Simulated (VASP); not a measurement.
**Be$_{2}$C in VASP 6.6.1, single-point calculation**

INCAR

```
PREC = Accurate
ISIF = 2
ENCUT = 520
NELM = 87
LASPH = .TRUE.
LCHARG = .FALSE.
LWAVE = .FALSE.
EDIFF = 1E-7
LREAL = .FALSE.
ISMEAR = -1
IBRION = -1
NSW = 0
SIGMA = 0.02
NBANDS = 11
GGA = 91
```

KPOINTS

```
KPOINTS created by Atomic Simulation Environment
0
Gamma
10 10 10
0 0 0
```

POSCAR

```
C  Be
 1.0000000000000000
     0.0000000000000000    2.1604856385051030    2.1604856385051030
     2.1604856385051030    0.0000000000000000    2.1604856385051030
     2.1604856385051030    2.1604856385051030   -0.0000000000000000
 C   Be
   1   2
Cartesian
 -0.0000000000000000  0.0000000000000000 -0.0000000000000000
  1.0802428192525513  1.0802428192525513  1.0802428192525513
  3.2407284577576547  3.2407284577576547  3.2407284577576547
```

The recommended PBE PAW datasets give the neutral cell 8 valence electrons.

Command

```
mpirun -np 1 vasp_std
```

Question: How does this run end, and what does it give?

Answer: It converged. Results: gap between bands v and c on the k mesh 1.22 eV; least direct gap on the k mesh 4.17 eV; pressure 1.4 GPa. Band v is the last that the valence electrons fill when counted band by band, and c is the next.

OSZICAR

```
N       E                     dE             d eps       ncg     rms          rms(c)
DAV:   1     0.444900655630E+01    0.44490E+01   -0.38745E+03  1034   0.664E+02
DAV:   2    -0.178315561508E+02   -0.22281E+02   -0.20908E+02  1427   0.124E+02
DAV:   3    -0.186315412195E+02   -0.79999E+00   -0.79573E+00  1382   0.177E+01
DAV:   4    -0.186355012852E+02   -0.39601E-02   -0.39592E-02  1209   0.138E+00
DAV:   5    -0.186355175978E+02   -0.16313E-04   -0.16312E-04  1296   0.805E-02    0.553E+00
DAV:   6    -0.175292772999E+02    0.11062E+01   -0.33640E+00  1088   0.871E+00    0.212E+00
DAV:   7    -0.174808533062E+02    0.48424E-01   -0.20293E-01  1242   0.303E+00    0.128E+00
DAV:   8    -0.174719195853E+02    0.89337E-02   -0.12825E-02  1135   0.123E+00    0.230E-01
DAV:   9    -0.174716686555E+02    0.25093E-03   -0.40303E-04  1260   0.118E-01    0.129E-01
DAV:  10    -0.174716590898E+02    0.95658E-05   -0.20223E-04  1218   0.920E-02    0.132E-02
DAV:  11    -0.174716581622E+02    0.92752E-06   -0.20825E-05  1199   0.238E-02    0.248E-03
DAV:  12    -0.174716579832E+02    0.17901E-06   -0.60528E-07  1195   0.550E-03    0.656E-04
DAV:  13    -0.174716579768E+02    0.64351E-08   -0.45462E-08   606   0.132E-03
   1 F= -.17471658E+02 E0= -.17471658E+02  d E =-.148053E-11
```

On sound settings PBE gives a gap of 1.16 eV on its mesh and a pressure of 1.5 GPa for the intended cell.

Time and hardware: the VASP run behind this (3 atoms in its input) took 6.2 s of wall time on one MPI rank of Intel Xeon Platinum 8488C. The host was shared, so the time is rough.
